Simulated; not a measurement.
Level of theory: DFT PBE, scalar-relativistic, plane waves, PAW. Settings: cutoff 420 eV, Γ-centred meshes spaced at most about 0.3 Å⁻¹, and about 0.25 Å⁻¹ or finer for metals (2π included), Gaussian smearing. No spin polarisation.

All energies are static (0 K, no zero-point motion).

Question: Order these relaxed structures of Li2P by energy, lowest first, with the energy over the lowest of them.
A.

```cif
data_structure
_symmetry_space_group_name_H-M 'P-6m2'
_symmetry_Int_Tables_number 187
_cell_length_a 4.3089
_cell_length_b 4.3089
_cell_length_c 6.8995
_cell_angle_alpha 90.000
_cell_angle_beta 90.000
_cell_angle_gamma 120.000
_cell_volume 110.94
loop_
_atom_site_label
_atom_site_type_symbol
_atom_site_symmetry_multiplicity
_atom_site_Wyckoff_symbol
_atom_site_fract_x
_atom_site_fract_y
_atom_site_fract_z
_atom_site_occupancy
Li1 Li 1 a 0.00000 0.00000 0.00000 1
Li2 Li 2 h 0.33333 0.66667 0.22044 1
Li3 Li 1 f 0.66667 0.33333 0.50000 1
P1 P 2 i 0.66667 0.33333 0.16403 1
```

B.

```cif
data_structure
_symmetry_space_group_name_H-M 'Immm'
_symmetry_Int_Tables_number 71
_cell_length_a 2.7789
_cell_length_b 3.8915
_cell_length_c 7.4885
_cell_angle_alpha 90.000
_cell_angle_beta 90.000
_cell_angle_gamma 90.000
_cell_volume 80.98
loop_
_atom_site_label
_atom_site_type_symbol
_atom_site_symmetry_multiplicity
_atom_site_Wyckoff_symbol
_atom_site_fract_x
_atom_site_fract_y
_atom_site_fract_z
_atom_site_occupancy
Li1 Li 4 i 0.50000 0.50000 0.84062 1
P1 P 2 a 0.00000 0.00000 0.00000 1
```

Answer: B (0 meV/atom), A (154 meV/atom). Forms: B Immm; A P-6m2. Counting P atoms around Li (those within 1.25 times the shortest such distance or 1.15 times the sum of covalent radii; a slash parts the counts of unlike sites): B has Li 5; A has Li 2/3/6. A holds P–P pairs (shortest 2.26 Å); in B the shortest P–P distance is 2.78 Å. Both come from invented guesses. The lowest form computed is the arrangement of B in a distorted form (C2/m), 10 meV/atom below it.

In Immm an odd number of electrons in the primitive cell allows no gap without spin; a larger cell or a magnetic state could open one. Cells relaxed within their symmetry can be saddle points. Some candidate types were left out of the draw beforehand, so a known form may be missing.
